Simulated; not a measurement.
## TlPd3: from a trial structure to a relaxed crystal

These are results of DFT PBE, scalar-relativistic, plane waves, PAW, not measurements. Cutoff 420 eV, Γ-centred k mesh, Gaussian smearing, no spin polarisation in the final step.

A relaxed cell is given with its space group left out.

```
CELL_PARAMETERS angstrom
4.74042 0.00000 0.00000
-2.37021 4.10533 0.00000
0.00000 0.00000 5.23024
ATOMIC_POSITIONS crystal
Tl 0.00000 0.00000 0.00000
Pd 0.00000 0.00000 0.50000
Pd 0.33333 0.66667 0.00000
Pd 0.66667 0.33333 0.00000
```

The zero of energy is the elements' standard structures at the same level; no fitted shifts are applied.

Q: What space group does it have?

A: P6/mmm (No. 191). Conventional cell: a = 4.740 Å, c = 5.230 Å. Tl is coordinated by 8 Pd at 2.62–2.74 Å; Pd on Wyckoff site b (1 atom of the primitive cell) is coordinated by 2 Tl at 2.62 Å; Pd on Wyckoff site c (2 atoms of the primitive cell) has 3 Tl at 2.74 Å and 3 Pd at 2.74 Å.

Q: What is its formation energy per atom?

A: 0.62 eV/atom.

Q: Is it a metal?

A: Yes, bands cross the Fermi level on the 12×12×10 mesh.

The final run used a 12×12×10 mesh on its 4-atom cell and 0.10 eV smearing. The k mesh leaves about 4 meV/atom of noise in metals. Spin–orbit coupling is left out. The cell came from a trial start, so TlPd3 may not exist in this structure.

Cost: 3 runs of about 1.2 core-minutes in all, on Arm Neoverse V2 (shared hosts).